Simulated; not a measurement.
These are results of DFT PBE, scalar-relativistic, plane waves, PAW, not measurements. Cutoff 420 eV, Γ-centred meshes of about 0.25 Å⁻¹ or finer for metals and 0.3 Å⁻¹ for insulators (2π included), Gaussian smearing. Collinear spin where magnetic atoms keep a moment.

Temperature and zero-point effects are left out.

Two forms of Sc6As were relaxed alike.

A. (no moments) Space group P6_3/m (No. 176), hexagonal, a = 8.550 Å, c = 4.937 Å. Sc on its first site has 8 Sc at 3.00–3.32 Å, 2 As at 3.02 Å, 1 As at 3.33 Å and 1 Sc at 3.52 Å; Sc on its second site has 10 Sc at 3.11–3.32 Å, 1 As at 3.11 Å and 1 Sc at 3.52 Å; As is surrounded by 9 Sc at 3.02–3.11 Å and 3 Sc at 3.33 Å.

B. (ferromagnetic moments up to 0.2 μB) Space group P-3m1 (No. 164), trigonal, a = 3.479 Å, c = 16.338 Å. Sc on its first site has 6 Sc at 3.21–3.22 Å and 6 Sc at 3.48 Å; Sc on its second site is surrounded by 3 As at 2.63 Å and 9 Sc at 3.37–3.48 Å; Sc on its third site has 12 Sc at 3.21–3.48 Å; around As lie 6 Sc at 2.63 Å.

Question: Which is lower in energy, and by how much?

Answer: They are level within the accuracy (6 meV/atom apart, with B the lower in these runs). A has Sc and As ordered on hcp sites, space group P6_3/m (No. 176), 22.3 Å³/atom and no gap on its mesh; B has space group P-3m1 (No. 164), 24.5 Å³/atom and no gap. Counting Sc atoms around As (those within 1.25 times the shortest such distance or 1.15 times the sum of covalent radii), A has As 12 and B has As 6. Their magnetic states differ too, which can make part of the margin. Both come from trial cells of a structure search, whose lowest cell (I4/mcm, 23.4 Å³/atom) lies 22 meV/atom below the lower of the two.

For metals, differences of a few meV/atom aren't resolved. A magnetic state wasn't ruled out in cells without spin, among them P6_3/m. The magnetic state reached may not be the lowest. Trial moments fell under 0.15 μB along the way in P6_3/m; another start might hold them. Cells relaxed within their symmetry can be saddle points. Some structure types and database cells were kept out of the candidates from the start, so a known form may be missing.

Wall times, where recorded: PBE single point (14 atoms), 1.9 min; PBE cell relaxation (3 runs, 7 to 14 atoms), 5 to 11 min each. They ran on one thread of Intel Xeon at 2.7 GHz. Launch command: `dft run input.yaml --threads 1 --pin off --max-ram 2560MiB --backend cpu --events-out ev --progress --plain --runs-dir out`. The times give a sense of scale, and aren't a controlled comparison. The hosts were shared, so the times are rough. The program was a development build.
